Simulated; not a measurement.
## Ga2PN: phonon entropy and phonon heat capacity against temperature

Harmonic vibrational free energy, entropy and heat capacity at constant volume, per atom, from the force constants of a q mesh, imaginary modes left out; plane waves with PAW datasets, Gamma-centred k mesh. The results are calculated, by an electronic-structure code.

Structure of every row (space group P3m1, No. 156):
```
Ga2PN
1.0
      3.5022     0.0000     0.0000
     -1.7511     3.0330     0.0000
      0.0000     0.0000     5.8462
Ga P N
2 1 1
Direct
  0.00000 0.00000 0.46573
  0.66667 0.33333 0.03948
  0.00000 0.00000 0.86902
  0.66667 0.33333 0.37378
```

Settings of every row: functional PBEsol; dispersion none; spin none; wave cutoff 420 eV; k mesh 12x12x8; occupations fermi dirac; smearing width 0.15 eV; pressure 0 GPa; phonon method linear response; q mesh 3x3x2.

Limits: metal sensitive to the k mesh; phonon interpolation lacks quadrupole term; the cell comes from a prototype or a list of computed structures and needn't be the stable phase.

```
row  temperature (K)  phonon entropy (kB/atom)  phonon heat capacity (kB/atom)  phonon free energy (meV/atom)
  1              200                     1.884                           2.059                           40.5
  2              300                         ?                               ?                              ?
  3              400                     3.556                           2.684                           -7.4
  4              500                     4.167                           2.789                          -40.7
  5              600                     4.682                            2.85                          -78.9
  6              700                     5.124                           2.888                         -121.2
  7              800                     5.511                           2.914                         -167.1
  8              900                     5.856                           2.931                         -216.1
  9             1000                     6.165                           2.944                         -267.9
```

Question: what phonon entropy and phonon heat capacity should row 2 give?

Worked fit of phonon entropy. Entropy rises as the heat capacity times the change of ln T, so take t = ln(T / 300 K). The shown rows have t = -0.4055, 0.2877, 0.5108, 0.6931, 0.8473, 0.9808, 1.0986, 1.204. Least squares give phonon entropy = 2.8412 + 2.47155 × t + 0.24825 × t² kB/atom; a straight line predicts inner rows, each left out in turn, worse (root mean square 0.065 against 0.013 kB/atom). The rows lie off it by 0.004, -0.017, -0.001, 0.009, 0.010, 0.007, 0.000, -0.012 (root mean square 0.0092 kB/atom), a smooth pattern that one more power would take up: the form is only approximate. The slope at t = 0, 2.47 kB/atom, estimates the heat capacity at 300 K. The withheld row has t = 0, so the fit gives 2.8412 + 2.47155 × (0) + 0.24825 × (0)² = 2.841 kB/atom.

The calculation gave 2.811 kB/atom. The fit lies 0.030 kB/atom (1.1 % of the value, 0.7 % of the column's range) above it; its largest miss of a shown row is 0.017 kB/atom.

Worked fit of phonon heat capacity. At high temperature a harmonic heat capacity falls short of its limit by a term in 1/T², so take t = (100 K / T)². The shown rows have t = 0.25, 0.0625, 0.04, 0.02778, 0.02041, 0.01562, 0.01235, 0.01. Least squares give phonon heat capacity = 2.997 − 5.4493 × t + 6.789 × t² kB/atom; a straight line predicts inner rows, each left out in turn, worse (root mean square 0.027 against 0.0015 kB/atom). The rows lie off it by 0.000, 0.001, -0.001, -0.001, -0.001, 0.000, 0.000, 0.001. The constant, 2.997 kB/atom, is to be held against the harmonic limit of 3 k_B an atom. The withheld row has t = 0.11111, so the fit gives 2.997 − 5.4493 × (0.11111) + 6.789 × (0.11111)² = 2.475 kB/atom.

The calculation gave 2.484 kB/atom. The fit lies 0.009 kB/atom (1 % of the column's range) below it; its largest miss of a shown row is 0.001 kB/atom.

The other values of row 2: phonon free energy 20.2 meV/atom.

Run time: the PBEsol phonon run behind this took 16 min of wall time on 4 threads of AMD EPYC 7R43 (Zen 3), with a peak memory of 2.4 GiB. Launch command: `dft run input.yaml --threads 4 --pin off --max-ram 12288MiB --backend cpu --events-out ev --progress --plain --runs-dir out`. The host was shared, and the program was a development build.
